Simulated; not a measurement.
Computed with an electronic-structure code, DFT PBE, scalar-relativistic, plane waves, PAW. Settings: cutoff 420 eV, Γ-centred meshes spaced at most about 0.3 Å⁻¹, and about 0.25 Å⁻¹ or finer for metals (2π included), Gaussian smearing. No spin polarisation.

All energies are static (0 K, no zero-point motion).

Compare these two cells of ScTa, each relaxed at this level.

A.

```
CELL_PARAMETERS angstrom
3.42909 0.00000 0.00000
0.00000 3.42909 0.00000
0.00000 0.00000 3.42909
ATOMIC_POSITIONS crystal
Sc 0.00000 0.00000 0.00000
Ta 0.50000 0.50000 0.50000
```

B.

```
CELL_PARAMETERS angstrom
1.52190 0.87867 5.07591
-1.52190 0.87867 5.07591
0.00000 -1.75734 5.07591
ATOMIC_POSITIONS crystal
Sc 0.00000 0.00000 0.00000
Ta 0.50000 0.50000 0.50000
```

Question: Which would you expect to be lower, and how large is the difference?

Answer: B is lower, by 245 meV/atom. A has the caesium chloride type, space group Pm-3m (No. 221), 20.2 Å³/atom and no gap on its mesh; B has the CuPt (L1_1) type, space group R-3m (No. 166), 20.4 Å³/atom and no gap. Counting all near atoms (those within 1.25 times the shortest distance at each site; a plus sign parts nearer from farther groups), A has Sc 8+6, Ta 8+6 and B has Sc 12, Ta 12. Even the lower one lies +0.22 eV/atom against the reference forms of the elements (uncorrected), so neither is stable at this level. Both come from invented guesses. The lowest form computed isn't among them: it has the AuCd (B19) type, space group Pmma (No. 51), 20.5 Å³/atom and lies 58 meV/atom below the best shown.

Spin–orbit coupling, which can matter for Ta, is left out. Cells relaxed within their symmetry can be saddle points. Some candidate types were left out of the draw beforehand, so a known form may be missing.
